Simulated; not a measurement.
Theory: DFT PBE, scalar-relativistic, plane waves, PAW. Settings: cutoff 420 eV, Γ-centred meshes spaced at most about 0.3 Å⁻¹, and about 0.25 Å⁻¹ or finer for metals (2π included), Gaussian smearing. No spin polarisation.

Temperature and zero-point effects are left out.

Compare these two cells of BaZn₂H₆, each relaxed at this level.

1.

```
CELL_PARAMETERS angstrom
5.31038 0.00000 0.00000
0.00000 5.31038 0.00000
0.00000 0.00000 3.94440
ATOMIC_POSITIONS crystal
Ba 0.50000 0.50000 0.50000
Zn 0.00000 0.50000 0.00000
Zn 0.50000 0.00000 0.00000
H 0.00000 0.50000 0.50000
H 0.50000 0.00000 0.50000
H 0.26021 0.73979 0.00000
H 0.73979 0.26021 0.00000
H 0.26021 0.26021 0.00000
H 0.73979 0.73979 0.00000
```

2.

```
CELL_PARAMETERS angstrom
0.00000 3.85942 3.85942
3.85942 0.00000 3.85942
3.85942 3.85942 0.00000
ATOMIC_POSITIONS crystal
Ba 0.50000 0.50000 0.50000
Zn 0.25000 0.25000 0.25000
Zn 0.75000 0.75000 0.75000
H 0.12275 0.87725 0.87725
H 0.87725 0.12275 0.12275
H 0.87725 0.12275 0.87725
H 0.12275 0.87725 0.12275
H 0.87725 0.87725 0.12275
H 0.12275 0.12275 0.87725
```

**Question.** Which would you expect to be lower, and how large is the difference?

**Answer.** Cell 1 is lower, by 0.75 eV/atom. Cell 1 has space group P4/mmm (No. 123), 12.4 Å³/atom and no gap on its mesh; cell 2 has space group Fm-3m (No. 225), 12.8 Å³/atom and no gap. Counting H atoms around Ba and Zn (those within 1.25 times the shortest such distance or 1.15 times the sum of covalent radii; the shortest distance is added where it is long for a bond), cell 1 has Ba 12, Zn 6 and cell 2 has Ba 6, Zn 12 from 2.9 Å. The denser one is the lower, and pressure would at first widen the difference. Both come from invented guesses.

With hydrogen, zero-point motion can shift such differences by 10 meV/atom or more. Cells relaxed within their symmetry can be saddle points.
